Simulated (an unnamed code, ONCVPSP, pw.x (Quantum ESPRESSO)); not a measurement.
Equation-of-state test of one ONCV potential (Th)

```json
{
  "Element": "Th",
  "Generator": "ONCVPSP 4.0.1.1 (patched build)",
  "Type": "optimised norm-conserving Vanderbilt (ONCV)",
  "Functional": "PBE",
  "Relativity": "scalar-relativistic",
  "Frozen core": "[Xe] 4f14 5d10",
  "Valence charge": "12",
  "Reference configuration": "6s2 6p6 6d2 7s2",
  "Partial waves": "6s+7s: rc 2.90 bohr, ncon 4, nbas 7, qcut 5.5 1/bohr, 2 projectors; 6p: rc 2.60 bohr, ncon 4, nbas 7, qcut 4.2 1/bohr, 2 projectors, debl 2.8 Ha; 6d: rc 3.45 bohr, ncon 4, nbas 9, qcut 4.9 1/bohr, 2 projectors, debl 0.7 Ha; f scattering state at 0.27 Ha: rc 3.70 bohr, ncon 5, nbas 9, qcut 3.4 1/bohr, 2 projectors, debl 3.8 Ha",
  "Local potential": "polynomial inside 2.10 bohr (lpopt 5, dvloc0 3.5 Ha)",
  "Core correction": "Teter function, fcfact 5.25, rcfact 1.55"
}
```

In the f channel the program set the typed energies aside and used -0.140, 3.660 Ha.

Atomic tests: cutoffs needed: 8.2 Ha and 10 Ha (the cutoffs (Ha) at which the residual kinetic energy of the hardest occupied pseudo-wave falls to 1 and 0.1 mHa per electron) The cutoffs count occupied waves only; projector 2 of the f channel, the hardest unoccupied one, needs 29 Ha at the loose tolerance.; ghost test: no bound ghost flagged; no localised positive-energy state flagged; configuration tests: 1 of 4 tests not solved or not reliable.

Crystal test: fcc Th in pw.x 7.5, no spin, 11³ k-points, Fermi–Dirac smearing 0.01 Ry, cutoffs 50/200 Ry. The reference is all-electron LAPW (unnamed code) with the same functional, mesh and smearing; V0 and B0 come from Birch–Murnaghan fits to the pressures at five volumes. Errors are pseudo minus all-electron; Δ is the rms difference of the E(V) curves that follow from these fits, minima aligned, over ±6 % about the mean V0. Mesh and smearing are coarse, so the numbers serve the comparison and aren't converged zero-temperature values; the lattice is a test structure that the element need not adopt.

| V (Å³/atom) | P all-electron (GPa) | P pseudo (GPa) |
| --- | --- | --- |
| 31.235 | 1.76 | 20.63 |
| 32.057 | 0.30 | 17.04 |
| 32.879 | -1.02 | 13.86 |
| 33.701 | -2.21 | 11.05 |
| 34.523 | -3.29 | 8.56 |

All-electron: a0 = 5.052 Å (V0 = 32.24 Å³/atom), B0 = 53.1 GPa.

Pseudopotential: mean pressure error (GPa): +15.12. The pressure does not cross zero within the volumes sampled, so no fit is given. The largest radius (3.70 bohr) exceeds half the bond length (3.40 bohr), so the spheres overlap, which is one possible source of error among others. This is a poor potential for the solid. Atomic configuration tests: 1 of 4 tests not solved or not reliable.

At the middle volume, how do free energy and pressure move when the wave cutoff is lowered (ecutrho kept at four times it)?

```csv
cutoff (Ry),shift of F (meV/atom),shift of P (GPa)
22,+145.9,+1.33
30,+81.8,+0.33
40,+46.8,-0.62
```

The run at the middle volume (56 k-points, 7 iterations) took about 12 s on one core of a shared host (Neoverse-V1, 32 threads, 247 GiB, load 21).
